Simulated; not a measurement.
# LuPt3 (AuCu3 type): zero-pressure volume and bulk modulus with r²SCAN + rVV10

One table from this session's results is given with a row withheld; the runs are named, their logs left out.

Computed with an electronic-structure code (DFT r²SCAN + rVV10, scalar-relativistic, plane waves, PAW, unless a step's input says otherwise).

## The structure to begin with

Symmetry: Pm-3m, No. 221, cubic system. The conventional cell has a = 4.027 Å, b = 4.027 Å, c = 4.027 Å, α = 90.00°, β = 90.00°, γ = 90.00°. Lu (site symmetry m-3m) has 12 Pt at 2.85 Å as nearest neighbours. Around Pt (site symmetry 4/mmm) lie 4 Lu at 2.85 Å and 8 Pt at 2.85 Å.

As a file:

```xyz
4
Lattice="4.0270 0.0000 0.0000 0.0000 4.0270 0.0000 0.0000 0.0000 4.0270" Properties=species:S:1:pos:R:3 pbc="T T T"
Lu    0.0000    0.0000    0.0000
Pt    0.0000    2.0135    2.0135
Pt    2.0135    2.0135    0.0000
Pt    2.0135    0.0000    2.0135
```

An earlier run on this cell at PBE gave 8.78 GPa at 16.326 Å³/atom (8×8×8 mesh), metallic. The cell is compressed at this level.

The first run:

input.yaml

```yaml
crystal:
  lattice:
    - [4.0270006643, 0.0, 0.0]
    - [0.0, 4.0270006643, 0.0]
    - [0.0, 0.0, 4.0270006643]
  atoms:
    - { symbol: Lu, position: [0.0, 0.0, 0.0] }
    - { symbol: Pt, position: [0.0, 0.5, 0.5] }
    - { symbol: Pt, position: [0.5, 0.5, 0.0] }
    - { symbol: Pt, position: [0.5, 0.0, 0.5] }
basis:
  ecutwfc: 500
  ecutrho_ratio: 4
kpoints:
  mp_grid: { grid: [8, 8, 8] }
hamiltonian:
  xc: r2scan
  dispersion: rvv10
scf:
  occupations: { method: gaussian, width: 0.05 }
output:
  forces: true
  stress: true
  eigenvalues: true
```

Command:

```
> dft run input.yaml --threads 4 --pin off --max-ram 6144MiB --backend cpu --events-out ev --progress --plain --runs-dir out
```

Steps of the session up to this table: At the given cell; Stepping to 16.469 Å³/atom; Stepping to 16.427 Å³/atom; Volume × 0.98 of the new zero; Volume × 1.02 of the new zero; Volume × 0.96 of the new zero; Volume × 1.04 of the new zero.

One of the session's tables, all rows but one given; the rest of the session is left out.

It belongs to the step «Energy and pressure against volume». 

| volume (Å³/atom) | energy (meV/atom) | pressure (GPa) |
| --- | --- | --- |
| 15.770 | 18.84 | 9.49 |
| 16.098 | ? | ? |
| 16.427 | 0.00 | 0.00 |
| 16.756 | 4.10 | -3.98 |
| 17.084 | 15.92 | -7.50 |

Q: Estimate the row for volume (Å³/atom) = 16.098 from the others.

Worked estimate for «energy (meV/atom)». A straight line through the neighbours (15.770, 18.84) and (16.427, 0.00) gives 18.84 + (0.00 − 18.84) × (16.098 − 15.770) / (16.427 − 15.770) = 9.43; a parabola fitted to 3 rows on both sides gives 4.93.

**Answer.** energy (meV/atom): 4.56; pressure (GPa): 4.47. In «energy (meV/atom)» the line misses by +4.87 and the parabola by +0.37.

Timing: 8 of the runs behind this (inputs of 4 atoms) took 2 to 2.5 s of wall time each (median 2.5 s), on 4 threads of Intel Xeon 6975P-C (Granite Rapids). Of these: PBE single point, 2 s. The hosts were shared with other jobs. The program was a development build.
